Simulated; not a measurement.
## ZrAs (WC-type structure)

Computed with an electronic-structure code (plane waves, PAW, 420 eV cutoff): PBE, scalar-relativistic, no spin polarisation, Γ-centred 10×10×10 mesh, 0.05 eV Gaussian smearing; PAW files: the program's generated set soft_2.

```
CELL_PARAMETERS angstrom
3.68483 0.00000 0.00000
-1.84242 3.19116 0.00000
0.00000 0.00000 3.53572
ATOMIC_POSITIONS crystal
Zr 0.00000 0.00000 0.00000
As 0.66667 0.33333 0.50000
```

The start was a prototype's sites filled with these elements. The Crystallography Open Database lists the compound in space group P63/mmc, so this is a trial structure.

The run above is the reference. The same cell was run again with other input settings; several of them aren't fit for production, so the rows show the settings' effect and aren't properties of the material.

| keys changed | outcome | ΔE (meV/atom) | P (GPa) | gap on the mesh (eV) | cell moment (μB) | largest force component (eV/Å) | SCF iterations | rough core-seconds | new warnings |
| --- | --- | --- | --- | --- | --- | --- | --- | --- | --- |
| none (reference) | converged | 0.0 | 0.0 | metal | – | 0.000 | – | – | – |
| hamiltonian.hubbard: {"sites": [{"species": "Zr", "l": "d", "u_eff": 2.0}], "double_counting": "fll"} | converged | – | 1.9 | metal | – | 0.000 | 8 | 7 | filled band counts differ across k points |
| kpoints.mp_grid.shift: [0.5, 0.5, 0.5]; crystal.symmetry: {"detect": false} | converged | 0.4 | 0.0 | metal | – | 0.004 | 7 | 29 | – |
| basis.ecutrho_ratio: 4 → 6; scf.algorithm: "direct_min"; hamiltonian.dispersion: "d4" | converged | – | -2.5 | metal | – | 0.000 | 6 | 13 | – |
| scf.initial_density.chi_scale: 0.3; scf.eigensolver.kind: "davidson" | converged | 0.0 | 0.0 | metal | – | 0.000 | 9 | 7 | – |

ΔE is the energy with the smearing extrapolated to zero. It is left out where the change alters the Hamiltonian or the spin treatment. The varied runs start from atomic densities (corrected by the program's trained start where that serves), with the default search for lower states unless a row changes it.

What happens with these changes: scf.mixing.preconditioner: "none"; basis.ecutwfc: 420 → "350 eV"?

outcome converged, ΔE (meV/atom) 3.2, P (GPa) 0.0, gap on the mesh (eV) metal, largest force component (eV/Å) 0.000, SCF iterations 6, rough core-seconds 5, new warnings cutoff below recommended.

What happens with these changes: kpoints.mp_grid.grid: [10, 10, 10] → [5, 5, 5]; hamiltonian.hubbard: {"sites": [{"species": "Zr", "l": "d", "u_eff": 5.0}], "double_counting": "fll"}?

outcome converged, P (GPa) 5.3, gap on the mesh (eV) metal, largest force component (eV/Å) 0.000, SCF iterations 9, rough core-seconds 2.3, new warnings filled band counts differ across k points.

The pair part of a dispersion correction pulls inward (a three-body part mostly pushes out), and in metals and ionic crystals with large ions it often overbinds.

1 further run (cut off, refused for memory, with changed atoms or starts, or in doubt) is left out.

Of the reference: The cell is a metal with an odd number of electrons, and spin polarisation wasn't tried.

Hardware for the timed runs behind this: 2 threads of Arm Neoverse V2. The hosts were shared with other jobs. The program was a development build.
